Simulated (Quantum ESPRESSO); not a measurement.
Something may be wrong with this Quantum ESPRESSO 7.5 calculation of DyN.

File pw.in:

```
&CONTROL
  calculation = 'scf'
  prefix = 'pwscf'
  outdir = './tmp'
  pseudo_dir = './pseudo'
  tprnfor = .true.
  disk_io = 'nowf'
/
&SYSTEM
  ibrav = 0
  nat = 2
  ntyp = 2
  ecutwfc = 50
  ecutrho = 300
  nbnd = 22
  occupations = 'smearing'
  smearing = 'gaussian'
  degauss = 0.00367493
  nosym = .true.
/
&ELECTRONS
  conv_thr = 1d-22
  electron_maxstep = 100
  mixing_beta = 0.3
  mixing_ndim = 12
/
ATOMIC_SPECIES
Dy   162.5000 Dy.GGA_PBE-JTH.UPF
N     14.0070 N.GGA_PBE-JTH.UPF
CELL_PARAMETERS angstrom
   3.2917350500    0.0000000000    0.0000000000
  -1.6458675300    2.8507261800    0.0000000000
   0.0000000000    0.0000000000    3.2125703300
ATOMIC_POSITIONS crystal
Dy     0.0000000000    0.0000000000    0.0000000000
N      0.6666666667    0.3333333333    0.5000000000
K_POINTS automatic
5 5 5 0 0 0
HUBBARD {ortho-atomic}
U Dy-4f 8.0
```

Potentials or basis: JTH 2.0 PBE.

Command:

```bash
$ OMP_NUM_THREADS=1 pw.x -in pw.in > pw.out
```

pw.out:

```text
This program is part of the open-source Quantum ESPRESSO suite
     for quantum simulation of materials; please cite
         "P. Giannozzi et al., J. Phys.:Condens. Matter 21 395502 (2009);
         "P. Giannozzi et al., J. Phys.:Condens. Matter 29 465901 (2017);
         "P. Giannozzi et al., J. Chem. Phys. 152 154105 (2020);
     in publications or presentations arising from this work. More details at

     file Dy.GGA_PBE-JTH.UPF: wavefunction(s)  5S 6S 5P 0P 5D 0D 4F 0F renormalized
     file N.GGA_PBE-JTH.UPF: wavefunction(s)  0S 0P renormalized

     G-vector sticks info
     --------------------
     sticks:   dense  smooth     PW     G-vecs:    dense   smooth      PW
     Sum         805     535    163                17805     9705    1737

     Using Slab Decomposition

     bravais-lattice index     =            0
     lattice parameter (alat)  =       6.2205  a.u.
     unit-cell volume          =     203.4368 (a.u.)^3
     number of atoms/cell      =            2
     number of atomic types    =            2
     number of electrons       =        25.00
[... 183 lines left out ...]
     Tr[ns(  1)] =   8.23906
     eigenvalues:
       0.239  0.263  0.570  0.700  0.760  0.782  0.805
     eigenvectors (columns):
       0.302  0.329  0.068  0.510  0.401  0.594 -0.151
      -0.342  0.533  0.622 -0.172  0.293 -0.278 -0.140
       0.308  0.050 -0.349 -0.444  0.702 -0.174  0.246
      -0.761 -0.133 -0.425  0.047  0.312  0.182 -0.302
       0.013  0.695 -0.548  0.199 -0.276 -0.317 -0.013
       0.013 -0.303  0.058  0.670  0.296 -0.603  0.064
      -0.345  0.112  0.050  0.152  0.001  0.204  0.895
     occupation matrix ns (before diag.):
       0.651 -0.039 -0.042  0.150 -0.119  0.018  0.027
      -0.039  0.485  0.078 -0.049 -0.113  0.086 -0.102
      -0.042  0.078  0.678  0.094 -0.049  0.030  0.069
       0.150 -0.049  0.094  0.420  0.005 -0.015 -0.137
      -0.119 -0.113 -0.049  0.005  0.463  0.107 -0.035
       0.018  0.086  0.030 -0.015  0.107  0.695  0.012
       0.027 -0.102  0.069 -0.137 -0.035  0.012  0.727

     Number of occupied Hubbard levels =    8.2391

     total energy              =    -804.30055057 Ry
     estimated scf accuracy    <       0.63021169 Ry

     iteration #  2     ecut=    50.00 Ry     beta= 0.30
     Davidson diagonalization with overlap
     ethr =  2.52E-03,  avg # of iterations =  1.9
[... 57 lines left out ...]
     total energy              =    -804.74908093 Ry
     estimated scf accuracy    <       0.04535334 Ry

[... 65 further cycles ...]
     iteration # 76     ecut=    50.00 Ry     beta= 0.30
     Davidson diagonalization with overlap
     ethr =  3.64E-08,  avg # of iterations =  1.4

     total energy              =    -804.75205247 Ry
     estimated scf accuracy    <       0.00001622 Ry
[... 57 lines left out ...]
     iteration # 85     ecut=    50.00 Ry     beta= 0.30
     Davidson diagonalization with overlap
     ethr =  6.06E-09,  avg # of iterations =  2.0
```

Question: How did it end, and where is the flaw?

Answer: The calculation hadn't finished when its time ran out. The input holds a flaw that was put in on purpose: unreachable SCF threshold (conv_thr = 1e-22).

The PBE+U single point behind this (2 atoms in its input) was stopped at its time limit after 3.3 min of wall time on one thread of Intel Xeon Platinum 8375C (Ice Lake). The host was shared with other jobs, which can slow a run.
